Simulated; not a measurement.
# Straining Si3N4 (P6_3/m): density functionals against G0W0

Aim: how the gap of Si3N4 (P6_3/m) follows strain, by a semilocal functional, a hybrid and G0W0.

Method: a semilocal functional, HSE06 and G0W0, plane waves, PAW.

### 1. The structure

Symmetry: P6_3/m, No. 176, hexagonal system. The conventional cell has a = 7.604 Å, b = 7.604 Å, c = 2.906 Å, α = 90.00°, β = 90.00°, γ = 120.00°. Nearest to Si lie 4 N at 1.73 to 1.74 Å. Nearest to N lie 3 Si at 1.74 Å. Nearest to N lie 3 Si at 1.73 Å. Farther neighbours and most contacts between anions are not listed.

As a file:

```
Si N
1.0
     7.60440    0.00000    0.00000
    -3.80220    6.58560    0.00000
     0.00000    0.00000    2.90630
Si N
6 8
Direct
  0.76848 0.17456 0.25000
  0.59392 0.76848 0.75000
  0.82544 0.59392 0.25000
  0.23152 0.82544 0.75000
  0.40608 0.23152 0.25000
  0.17456 0.40608 0.75000
  0.03050 0.33024 0.25000
  0.70026 0.03050 0.75000
  0.66976 0.70026 0.25000
  0.96950 0.66976 0.75000
  0.29974 0.96950 0.25000
  0.33024 0.29974 0.75000
  0.66667 0.33333 0.25000
  0.33333 0.66667 0.75000
```

The start is a cell from the Crystallography Open Database.

### 2. Unstrained: relaxing the ions

Gaps follow bond lengths, so the structure is brought to rest first.

This step: DFT, PBE, plane waves, PAW; PAW set soft_1.

The input, input.yaml:

```yaml
crystal:
  lattice:
    - [7.6044, 0.0, 0.0]
    - [-3.8022, 6.5856035805, 0.0]
    - [0.0, 0.0, 2.9063]
  atoms:
    - { symbol: Si, position: [0.768477, 0.174557, 0.25] }
    - { symbol: Si, position: [0.59392, 0.768477, 0.75] }
    - { symbol: Si, position: [0.825443, 0.59392, 0.25] }
    - { symbol: Si, position: [0.231523, 0.825443, 0.75] }
    - { symbol: Si, position: [0.40608, 0.231523, 0.25] }
    - { symbol: Si, position: [0.174557, 0.40608, 0.75] }
    - { symbol: "N", position: [0.0305, 0.33024, 0.25] }
    - { symbol: "N", position: [0.70026, 0.0305, 0.75] }
    - { symbol: "N", position: [0.66976, 0.70026, 0.25] }
    - { symbol: "N", position: [0.9695, 0.66976, 0.75] }
    - { symbol: "N", position: [0.29974, 0.9695, 0.25] }
    - { symbol: "N", position: [0.33024, 0.29974, 0.75] }
    - { symbol: "N", position: [0.6666666667, 0.3333333333, 0.25] }
    - { symbol: "N", position: [0.3333333333, 0.6666666667, 0.75] }
kpoints:
  mp_grid: { grid: [6, 6, 8] }
hamiltonian:
  xc: pbe
  pseudopotentials: { kind: paw, paw: { folder: soft_1 } }
scf:
  occupations: { method: fermi_dirac, width: 0.02 }
relax:
  f_tol: 0.01
```

Run with:

```console
$ dft run input.yaml --threads 3 --pin off --max-ram 92160MiB --backend cuda --events-out ev --progress --plain --runs-dir out --devices 1 --max-vram 13GiB
```

Numbers of over 12 decimals in the logs are rounded to 6 here.

What it wrote:

```text
GPUs: using 1 of 1 available (devices: 1).
Engine: dft, x86_64-unknown-linux-gnu
Pseudopotentials: kind: paw
Pseudopotential: Si, paw, valence charge 4, recommended cutoff 420 eV (normal), soft_1/Si.paw
Pseudopotential: N, paw, valence charge 5, recommended cutoff 420 eV (normal), soft_1/N.paw
Functional definition: PBE
  parameter kappa = 0.804
  parameter beta = 0.066725
  exchange = pbe_x(kappa = kappa, mu = beta*pi^2/3)
  correlation = pbe_c(beta = beta)
device memory: the entry about to start is reckoned to put 3.5 GiB on a device that reports 54.1 GiB free (of which the cap on the GPU budget leaves the run 13.0 GiB)
GPU FFT provider: cuFFT
GPU libraries: cuBLAS 13.8.2, cuFFT 12.4.0, cuSOLVER 12.3.4
Crystal: 14 atoms, lattice volume = 145.546 Å³
Basis set: ecut = 420 eV, 2823 PW (Γ), exchange–correlation on 108×108×40 points (8 copies of the dense FFT grid, shifted against one another)
Bands: 46, of which v1, the nominal top of the filled ones, is band 32 counted from 1 (31 counted from 0)
Symmetry: 12 space group operations
Space group: P63/m (ITA 176), of the structure as read, at distance tolerance 5.3e-5 Å
k-points: 40 of 288
Non-local potential: Si, projectors of the file, l = 0: 2, l = 1: 2, l = 2: 1
Non-local potential: N, projectors of the file, l = 0: 2, l = 1: 2, l = 2: 1
PAW form: soft (Blöchl's): semilocal exchange-correlation on the pseudo side does not see the compensation charge
PAW one-centre angular grid: Si, 110 points (default); XC on 64 Gauss nodes
PAW one-centre angular grid: N, 110 points (default); XC on 64 Gauss nodes
Initial density: superposition of atomic densities (chi_scale 0.1, normalization cell, long waves kept (reshape's long-wave potential 0.02 eV rms))
Initial wavefunctions: pseudopotential atomic-orbital guess
GPU buffer pool allocated for 58320 grid points (all kernels)
GPU transforms: local potential and band sums: pruned to the plane-wave sphere, on 54×54×20
Functional: x = pbe(κ = 0.804, μ = 0.219515), c = pbe(β = 0.066725)
SCF iter   1: F=—  HF=-6913.316840 eV  |F-HF|=—  |Δ(HF+E_count)|=         —  Δρ=1.57e-1  dr2=3.73e1  ethr=3.10e-3  ⟨swp⟩=7.1  Hψ=8994  notcnv=0  defer=5
preconditioner: auto → Resta (q_TF=auto, 2.379 Å⁻¹)  ε∞=3.5  [insulator: Δε(μ)=6.028 eV  Ē_g=15.531 eV  σ=0.020 eV  W_gap=1.00  n_scr=32 (ndim 8)  ℏωp=24.6 eV  f_vac=0.009  D(μ)=0.00/eV (n_scr^D=0)  ε∞_Penn≈3.5]
SCF iter   2: F=—  HF=-6902.036360 eV  |F-HF|=—  |Δ(HF+E_count)|=    1.13e1  Δρ=4.96e-2  dr2=2.09e0  ethr=3.10e-3  ⟨swp⟩=3.6  Hψ=4833  notcnv=0  defer=320
SCF iter   3: F=—  HF=-6901.780549 eV  |F-HF|=—  |Δ(HF+E_count)|=   2.56e-1  Δρ=2.49e-2  dr2=5.03e-1  ethr=3.10e-3  ⟨swp⟩=1.3  Hψ=2175  notcnv=0  defer=320
[...]
relax step   2: F+E_penalty+E_count = -6901.77409458 eV  Δ(F+E_penalty+E_count) = -7.928e-4 eV  max|allowed force component| = 1.470e-2 eV/Å  Δτ_max = 0.0037 Å  (5 SCF iters, dr2 threshold 1.30e-7 eV, accepted)
[...]
relax step   3: F+E_penalty+E_count = -6901.77425069 eV  Δ(F+E_penalty+E_count) = -1.561e-4 eV  max|allowed force component| = 6.104e-3 eV/Å  Δτ_max = 0.0027 Å  (4 SCF iters, accepted)
SCF converged after 4 iterations
Free energy (F): -6901.774251 eV
Harris-Foulkes:  -6901.774251 eV  (|F-HF|=3.85e-8)
Internal energy: -6901.774251 eV  (E = F + TS)
E sigma→0 (E₀):  -6901.774251 eV
Fermi energy:    10.453370 eV
--- Per-component energies (eV) ---
  E_band       = 63.739892
  E_kinetic    = 1335.928685
  E_local      = -2028.535951  (includes V_loc(G=0)·N_el)
  E_nonlocal   = 405.726961
  E_hartree    = 718.365896
  E_xc         = -828.744832
  E_vxc        = -908.690107  (∫ρ·V_xc dr)
  E_paw        = -4098.943710  (= ΣΔE_a)
  E_vpaw       = -177.425858  (= ΣTr[D̂ρ^β])
  E_aug_tail   = 0.007435  (compensation charges beyond the density's cutoff)
  E_ewald      = -2405.578735
  E_smearing   = -0.000000  (= −TS)
  E_closure    = -0.000000  (closes the sum)
  Σ components = -6901.774251   (vs F -6901.774251, Δ=0.00e0)
--- Forces (eV/Å), atoms counted from 1 ---
  atom   1  Si    -0.00373870    -0.00442773    -0.00000000
  atom   2  Si     0.00196518    -0.00545167     0.00000000
  atom   3  Si     0.00570387    -0.00102394     0.00000000
  atom   4  Si     0.00373870     0.00442773     0.00000000
  atom   5  Si    -0.00196518     0.00545167    -0.00000000
  atom   6  Si    -0.00570387     0.00102394    -0.00000000
  atom   7  N      0.00503571     0.00348525     0.00000000
  atom   8  N     -0.00050046     0.00610368     0.00000000
  atom   9  N     -0.00553617     0.00261843     0.00000000
  atom  10  N     -0.00503571    -0.00348525    -0.00000000
  atom  11  N      0.00050046    -0.00610368    -0.00000000
  atom  12  N      0.00553617    -0.00261843    -0.00000000
  atom  13  N      0.00000000    -0.00000000    -0.00000000
  atom  14  N     -0.00000000     0.00000000     0.00000000
  max |Σ_I F_I| component: 6.51e-18 eV/Å
--- Relaxed structure (3 steps of the walk, 3 accepted, 0 SCFs on fresh bases) ---
  F+E_penalty+E_count = -6901.77425069 eV   max|allowed force component| = 6.104e-3 eV/Å
  atoms:
    - { symbol: Si, position: [0.767602, 0.173761, 0.250000] }
    - { symbol: Si, position: [0.593841, 0.767602, 0.750000] }
    - { symbol: Si, position: [0.826239, 0.593841, 0.250000] }
    - { symbol: Si, position: [0.232398, 0.826239, 0.750000] }
    - { symbol: Si, position: [0.406159, 0.232398, 0.250000] }
    - { symbol: Si, position: [0.173761, 0.406159, 0.750000] }
    - { symbol: N, position: [0.029602, 0.329696, 0.250000] }
    - { symbol: N, position: [0.699907, 0.029602, 0.750000] }
    - { symbol: N, position: [0.670304, 0.699907, 0.250000] }
    - { symbol: N, position: [0.970398, 0.670304, 0.750000] }
    - { symbol: N, position: [0.300093, 0.970398, 0.250000] }
    - { symbol: N, position: [0.329696, 0.300093, 0.750000] }
    - { symbol: N, position: [0.666667, 0.333333, 0.250000] }
    - { symbol: N, position: [0.333333, 0.666667, 0.750000] }
```

The job ended after 8.4 s (1 × NVIDIA H100 80GB HBM3 (shared by 6 runs) with 3 threads of AMD EPYC 7R13 (Zen 3), shared host; peak memory 0.95 GiB).

Relaxation path:

```
step  energy less that of the first step (eV)  largest force component (eV/Å)
   1                                   0.0000                          0.0457
   2                                  -0.0008                          0.0147
   3                                  -0.0009                          0.0061
```

The run keeps the 12 symmetry operations that it works with, so distortions that break them were not tested.

### 3. Unstrained: PBE

The input, input.yaml:

```yaml
crystal:
  lattice:
    - [7.6044, 0.0, 0.0]
    - [-3.8022, 6.5856035805, 0.0]
    - [0.0, 0.0, 2.9063]
  atoms:
    - { symbol: Si, position: [0.7676016691, 0.1737607939, 0.25] }
    - { symbol: Si, position: [0.5938408753, 0.7676016691, 0.75] }
    - { symbol: Si, position: [0.8262392061, 0.5938408753, 0.25] }
    - { symbol: Si, position: [0.2323983309, 0.8262392061, 0.75] }
    - { symbol: Si, position: [0.4061591247, 0.2323983309, 0.25] }
    - { symbol: Si, position: [0.1737607939, 0.4061591247, 0.75] }
    - { symbol: "N", position: [0.0296022515, 0.3296955768, 0.25] }
    - { symbol: "N", position: [0.6999066747, 0.0296022515, 0.75] }
    - { symbol: "N", position: [0.6703044232, 0.6999066747, 0.25] }
    - { symbol: "N", position: [0.9703977485, 0.6703044232, 0.75] }
    - { symbol: "N", position: [0.3000933253, 0.9703977485, 0.25] }
    - { symbol: "N", position: [0.3296955768, 0.3000933253, 0.75] }
    - { symbol: "N", position: [0.6666666667, 0.3333333333, 0.25] }
    - { symbol: "N", position: [0.3333333333, 0.6666666667, 0.75] }
kpoints:
  mp_grid: { grid: [6, 6, 8] }
  band_path:
    path:
      - [0.0, 0.0, 0.0]
      - [0.5, 0.0, 0.0]
      - [0.33333333, 0.33333333, 0.0]
      - [0.0, 0.0, 0.5]
      - [0.5, 0.0, 0.5]
      - [0.33333333, 0.33333333, 0.5]
      - [0.0, 0.0, 0.15]
    npoints: 1
hamiltonian:
  xc: pbe
  pseudopotentials: { kind: paw, paw: { folder: soft_1 } }
scf:
  occupations: { method: fermi_dirac, width: 0.02 }
  n_extra_bands: 8
output:
  eigenvalues: true
  forces: true
  stress: true
```

What it wrote:

```text
[...]
GPUs: using 1 of 1 available (devices: 1).
[...]
GPU FFT provider: cuFFT
GPU libraries: cuBLAS 13.8.2, cuFFT 12.4.0, cuSOLVER 12.3.4
Crystal: 14 atoms, lattice volume = 145.546 Å³
Basis set: ecut = 420 eV, 2823 PW (Γ), exchange–correlation on 108×108×40 points (8 copies of the dense FFT grid, shifted against one another)
Bands: 40, of which v1, the nominal top of the filled ones, is band 32 counted from 1 (31 counted from 0)
Symmetry: 12 space group operations
[...]
k-points: 40 of 288
[...]
GPU buffer pool allocated for 58320 grid points (all kernels)
[...]
SCF iter   1: F=—  HF=-6913.303325 eV  |F-HF|=—  |Δ(HF+E_count)|=         —  Δρ=1.56e-1  dr2=3.72e1  ethr=3.10e-3  ⟨swp⟩=9.6  Hψ=8575  notcnv=0
[...]
SCF iter   9: F=-6901.774251 eV  HF=-6901.774251 eV  |F-HF|=3.01e-8  |Δ(HF+E_count)|=   2.15e-6  Δρ=3.31e-6  dr2=1.43e-8  ethr=1.56e-10  ⟨swp⟩=16.6  Hψ=9976  notcnv=0
SCF 1 converged in 9 iterations: F = -6901.774251 eV  dr2 = 1.43e-8
[...]
NSCF: frozen V_eff on 7 k-points
SCF converged after 9 iterations
Free energy (F): -6901.774251 eV
[...]
Internal energy: -6901.774251 eV  (E = F + TS)
E sigma→0 (E₀):  -6901.774251 eV
Fermi energy:    10.453384 eV
[...]
--- Forces (eV/Å), atoms counted from 1 ---
  atom   1  Si    -0.00370042    -0.00448200    -0.00000000
  atom   2  Si     0.00203131    -0.00544566     0.00000000
  atom   3  Si     0.00573173    -0.00096366     0.00000000
  atom   4  Si     0.00370042     0.00448200     0.00000000
  atom   5  Si    -0.00203131     0.00544566    -0.00000000
  atom   6  Si    -0.00573173     0.00096366    -0.00000000
  atom   7  N      0.00488659     0.00339028     0.00000000
  atom   8  N     -0.00049278     0.00592705     0.00000000
  atom   9  N     -0.00537937     0.00253677     0.00000000
  atom  10  N     -0.00488659    -0.00339028    -0.00000000
  atom  11  N      0.00049278    -0.00592705    -0.00000000
  atom  12  N      0.00537937    -0.00253677    -0.00000000
  atom  13  N      0.00000000    -0.00000000    -0.00000000
  atom  14  N     -0.00000000     0.00000000     0.00000000
  max |Σ_I F_I| component: 1.73e-18 eV/Å
--- Stress (GPa, compression-positive) ---
        5.438301       0.000002       0.000000
       -0.000002       5.438301       0.000000
        0.000000       0.000000       5.413592
  P = ⅓ Tr σ = 5.4301 GPa (54.301 kbar)
--- Band table (eV; the first three rows and the last of 40) ---
  k-point 0: bands = [... 28 lower, 7.0019, 7.8226, 7.8995, 8.0906, 12.6199, 13.0343, 13.1944, 13.1944, ... 4 higher]
  k-point 1: bands = [... 28 lower, 7.0338, 7.2099, 7.3834, 8.2751, 13.6575, 13.7520, 14.0484, 14.0484, ... 4 higher]
  k-point 2: bands = [... 28 lower, 6.7009, 6.9704, 6.9704, 8.2175, 14.0044, 14.0044, 14.8709, 15.0367, ... 4 higher]
  k-point 39: bands = [... 28 lower, 6.8932, 6.8932, 7.1677, 7.1677, 13.3279, 13.3279, 14.1436, 14.1436, ... 4 higher]
```

Run time: 8.4 s. Hardware: 1 × NVIDIA H100 80GB HBM3 (shared by 6 runs) with 3 threads; peak memory 0.92 GiB; 8 s of CPU time.

In the SCF lines HF is the Harris–Foulkes energy and dr2 the Hartree energy of the density residual, in eV; the loop may stop once dr2 is under the threshold and the program's other checks hold. Hψ counts applications of the Hamiltonian.

Numbers from this step:

- pressure: 5.430 GPa
- gap: 4.330 eV
- valence top at: k = (0.000, 0.000, 0.150)
- conduction bottom at: Γ
- least direct gap: 4.529 eV

The gap is indirect, with the least direct gap 0.20 eV higher. The pressure of 5 GPa says that this functional would expand the cell; it is kept.

### 4. Unstrained: G0W0

Now the one-shot GW correction: screening in the RPA, then the self-energy of the levels asked for. This step takes PAW set soft_1 files.

This step: G0W0 on PBE, plane waves, PAW; PAW set soft_1.

input.yaml, the sections that differ from step 3:

```yaml
kpoints:
  mp_grid: { grid: [3, 3, 4] }
scf:
  occupations: { method: fixed }
gw:
  n_empty_bands: 547
  ecut_chi: 140
  qp_bands: [v4, c4]
  qp_kpoints: band_edges
  screening: { model: contour_deformation }
# crystal, hamiltonian: as in step 3
# output: removed
```

What it wrote:

```text
GPUs: using 1 of 1 available (devices: 1).
[...]
GPU FFT provider: cuFFT
GPU libraries: cuBLAS 13.8.2, cuFFT 12.4.0, cuSOLVER 12.3.4
Crystal: 14 atoms, lattice volume = 145.546 Å³
Basis set: ecut = 420 eV, 2823 PW (Γ)
Bands: 46, of which v1, the nominal top of the filled ones, is band 32 counted from 1 (31 counted from 0)
Symmetry: 12 space group operations
[...]
k-points: 9 of 36
[...]
GPU buffer pool allocated for 58320 grid points (all kernels)
[...]
SCF iter   1: F=—  HF=-6913.279061 eV  |F-HF|=—  |Δ(HF+E_count)|=         —  Δρ=1.57e-1  dr2=3.74e1  ethr=3.10e-3  ⟨swp⟩=5.0  Hψ=1622  notcnv=0  defer=100
[...]
SCF iter   9: F=-6901.721833 eV  HF=-6901.721833 eV  |F-HF|=2.27e-8  |Δ(HF+E_count)|=   1.59e-6  Δρ=2.77e-6  dr2=1.02e-8  ethr=1.56e-10  ⟨swp⟩=15.4  Hψ=2407  notcnv=0
SCF 1 converged in 9 iterations: F = -6901.721833 eV  dr2 = 1.02e-8
[...]
G₀W₀ screening: q 1/9
[... further progress lines ...]
[...]
SCF converged after 9 iterations
Free energy (F): -6901.721833 eV
[...]
Internal energy: -6901.721833 eV  (E = F + TS)
E sigma→0 (E₀):  -6901.721833 eV
Fermi energy:    8.221791 eV
[...]
--- Band table (eV; the first three rows and the last of 9) ---
  k-point 0: bands = [... 28 lower, 7.0057, 7.8271, 7.9034, 8.0952, 12.6210, 13.0363, 13.1958, 13.1958, ... 10 higher]
  k-point 1: bands = [... 28 lower, 6.7052, 6.9742, 6.9742, 8.2218, 14.0062, 14.0062, 14.8726, 15.0392, ... 10 higher]
  k-point 2: bands = [... 28 lower, 6.6741, 6.6741, 6.9377, 6.9377, 13.0134, 13.0134, 13.0134, 13.0134, ... 10 higher]
  k-point 8: bands = [... 28 lower, 6.8968, 6.8968, 7.1713, 7.1713, 13.3298, 13.3298, 14.1452, 14.1452, ... 10 higher]
--- G₀W₀: contour deformation, 6 samples at zero and on the imaginary axis and 1 off it, 36 q-points, 547 empty bands' worth ---
  eigenvalues of the whole cell's RPA ε∞ on this k-mesh (on a slab, of 1 + 4πα/V) = 3.9972, 3.9972, 4.2663; static W/v taken at q = 0 is 0.240414
  bands read: the sum over 579 bands ends inside a degenerate multiplet in 4 slots, whose members it reads at an even weight; the widest, k=2: bands 577 to 580 (counted from 1) at 3/4 each
  gw.qp_kpoints: band_edges: 8 of 9 stored k-points solved, in 1 pass; an edge of the gap read off the rows below is read off those points alone
    valence top: of the k-points left out ik 7 came nearest to being solved in a further pass, in band 32 (counted from 1, as in the quasiparticle table): it holds the edge there only if its correction is more favourable than any solved in that band by at least 0.788 eV; those differ by 0.175 eV
    conduction bottom: of the k-points left out ik 7 came nearest to being solved in a further pass, in band 33 (counted from 1, as in the quasiparticle table): it holds the edge there only if its correction is more favourable than any solved in that band by at least 0.865 eV; those differ by 0.172 eV
    ik  band        ε_KS         Σx   Σc(E_QP)       V_xc       Z   E_QP_lin       E_QP  E_QP is
     0    29      7.0057   -21.5570     3.1632   -17.3958  0.7932     5.9994     6.0078  root
     0    30      7.8271   -21.6446     3.2871   -17.3982  0.7889     6.8600     6.8678  root
     0    31      7.9034   -21.7680     3.1505   -17.6923  0.7900     6.9713     6.9783  root
     0    32      8.0952   -21.8916     3.2766   -17.6870  0.7894     7.1600     7.1672  root
     0    33     12.6210    -7.1564    -4.5081   -12.4799  0.8334    13.4408    13.4364  root
     0    34     13.0363    -8.5327    -4.2019   -13.4159  0.8289    13.7206    13.7176  root
     0    35     13.1958    -8.1455    -4.5428   -13.5897  0.8261    14.1028    14.0971  root
     0    36     13.1958    -8.1455    -4.5428   -13.5897  0.8261    14.1028    14.0971  root
[...]
8    33     13.3298    -7.9355    -4.5024   -13.2624  0.8281    14.1590    14.1544  root
     8    34     13.3298    -7.9355    -4.5024   -13.2624  0.8281    14.1590    14.1544  root
     8    35     14.1452    -6.9182    -4.4838   -12.1358  0.8296    14.8827    14.8790  root
     8    36     14.1452    -6.9182    -4.4838   -12.1358  0.8296    14.8827    14.8790  root
```

Run time: 35 s. Hardware: 1 × NVIDIA H100 80GB HBM3 (shared by 6 runs) with 3 threads; peak memory 1.7 GiB.

This step gave:

- bands summed: 579
- RPA ε∞ on this mesh (eigenvalues): 3.997, 3.997, 4.266
- plane waves in the screening matrix: 539
- q-points in the mesh: 36
- G0W0 gap on the mesh: 6.108 eV
- k of the valence top: 0, 0, 0.25
- k of the conduction bottom: 0, 0, 0
- starting gap on the mesh: 4.399 eV
- Z at the valence top: 0.7914
- Z at the conduction bottom: 0.8334
- least direct G0W0 gap on the computed points: 6.269 eV

The gap on the mesh goes from 4.40 eV to 6.11 eV, a correction of +1.71 eV. Between the two edge states, bare exchange in place of the xc potential would open the gap by 9.34 eV, and correlation takes back 7.63 eV. The start differs from the 4.33 eV found before because this mesh misses an edge.

[end of part 1 of 5]

[Paths, hosts, dates, memory and timing lines, banners, echoed tables and standing remarks are left out of the program output.]

[Logs are printed without paths, hosts, clocks, repeated set-up lines and the standing remarks that a program may print on its own settings, such as how far it seeks lower states.]

[Runs of the session that timed out or met a known fault of the program may be left out.]

[Cells called generated may have been cut or substituted from an entry of the Crystallography Open Database or the Materials Project.]

[Hosts, paths, dates, database ids (printed as entryN), source tags and the programs' standing remarks are cut or masked in the printed files.]
